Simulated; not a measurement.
Crystal: Lu2Se3.

```xyz
5
Lattice="4.0506 0.0000 0.0000 -2.0253 3.5079 0.0000 0.0000 0.0000 10.6052" Properties=species:S:1:pos:R:3 pbc="T T T"
Lu    2.0253    1.1693    1.8579
Lu    0.0000    2.3386    8.7473
Se    2.0253    1.1693    7.3811
Se    0.0000    2.3386    3.2241
Se    0.0000    0.0000    0.0000
```

The cell was built by a generator and needn't be a form met in nature.

Base run:

| Item | Value |
| --- | --- |
| Program | unnamed code |
| Functional | PBE |
| Potentials or basis | built-in PAW |
| Cutoff | 420 eV (not typed: the program's choice for these potentials) |
| k mesh | 6 × 6 × 3 |
| Occupations | fermi-dirac, width 0.05 eV |
| Spin | no spin polarisation |

Its results: band gap on the k mesh 1.94 eV, indirect (least direct gap 2.55 eV); pressure 0.0 GPa.

**Question.** The run is repeated on the same cell with these changes: functional from PBE to BLYP. What comes out?

**Answer.** Band gap on the k mesh 2.02 eV, indirect (least direct gap 2.65 eV); pressure 2.5 GPa.

BLYP binds less tightly than PBE, so the same cell stands under more pressure.

Caveats: spin-orbit coupling is left out, which moves the levels of the heavy elements; this functional lacks dispersion, which binds the layers, so the pressure and a relaxed spacing across them are unreliable; the PAW data sets come from PBE, with cores solved anew for the run's functional, which leaves a small shift of forces and pressure (some runs).

Wall-clock times with 5 atoms in the input: BLYP band structure, 53 s; PBE band structure, 54 s. They ran on 2 threads of Arm Neoverse N1. Launch command: `dft run input.yaml --threads 2 --pin off --max-ram 5632MiB --backend cpu --events-out ev --progress --plain --runs-dir out`. This isn't a like-for-like benchmark. The hosts were shared, and the program was a development build.
